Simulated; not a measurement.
Method: DFT PBE, scalar-relativistic, plane waves, PAW. Settings: cutoff 420 eV, Γ-centred meshes spaced at most about 0.3 Å⁻¹, and about 0.25 Å⁻¹ or finer for metals (2π included), Gaussian smearing. Cells run with spin keep no moment; the others have no spin polarisation.

Each guess is relaxed in cell and atoms at zero pressure, on a coarse mesh first where it starts far from rest and then on a converged one. The steps can't lower the symmetry of the start, but it can rise. Energies are static (0 K, no zero-point motion).

Two unrelaxed guesses for AlGeIr3:

A.

```xyz
5
Lattice="3.9744 0.0000 0.0000 0.0000 3.9744 0.0000 0.0000 0.0000 3.9744" Properties=species:S:1:pos:R:3 pbc="T T T"
Al    0.0000    0.0000    0.0000
Ge    1.9872    1.9872    1.9872
Ir    1.9872    1.9872    0.0000
Ir    1.9872    0.0000    1.9872
Ir    0.0000    1.9872    1.9872
```

B.

```xyz
5
Lattice="4.5071 0.0000 0.0000 -2.2536 3.9033 0.0000 0.0000 0.0000 4.4234" Properties=species:S:1:pos:R:3 pbc="T T T"
Al    0.0000    0.0000    0.0000
Ge    0.0000    0.0000    2.2117
Ir    2.2536    0.0000    2.2117
Ir   -1.1268    1.9516    2.2117
Ir    1.1268    1.9516    2.2117
```

Question: Do they relax into the same structure? If not, which is lower?

Answer: No. A ends lower, by 81 meV/atom. A: Pm-3m at 12.6 Å³/atom → Pm-3m (antiperovskite type) at 18.4 Å³/atom; B: P6/mmm at 15.6 Å³/atom → P6/mmm at 23.1 Å³/atom. Counting Al or Ir atoms around Ge (for each partner element, those within 1.25 times its shortest distance or 1.15 times the sum of covalent radii, where it is the nearest in units of that sum or under 1.3), the end of A has Ge 6 and the end of B has Ge 8. End of A. Conventional cell: a = 4.517 Å. Al has 12 Ir at 3.19 Å; Ge is surrounded by 6 Ir at 2.26 Å; around Ir lie 2 Ge at 2.26 Å, 4 Al at 3.19 Å and 8 Ir at 3.19 Å. End of B. Conventional cell: a = 5.146 Å, c = 5.033 Å. Around Al lie 2 Ge at 2.52 Å and 12 Ir at 3.60 Å; Ge is surrounded by 2 Al at 2.52 Å and 6 Ir at 2.57 Å; around Ir lie 4 Ir at 2.57 Å and 2 Ge at 2.57 Å.

Ends held by symmetry can be saddle points. Neither end is the lowest form computed: that has space group P-6m2 (No. 187) and lies 1.06 eV/atom below the better end. Even the lowest of the cells shown lies +0.92 eV/atom against the elements. Spin–orbit coupling, which can matter for Ir, is left out. Some structure types and database cells were kept out of the candidates from the start, so a known form may be missing.
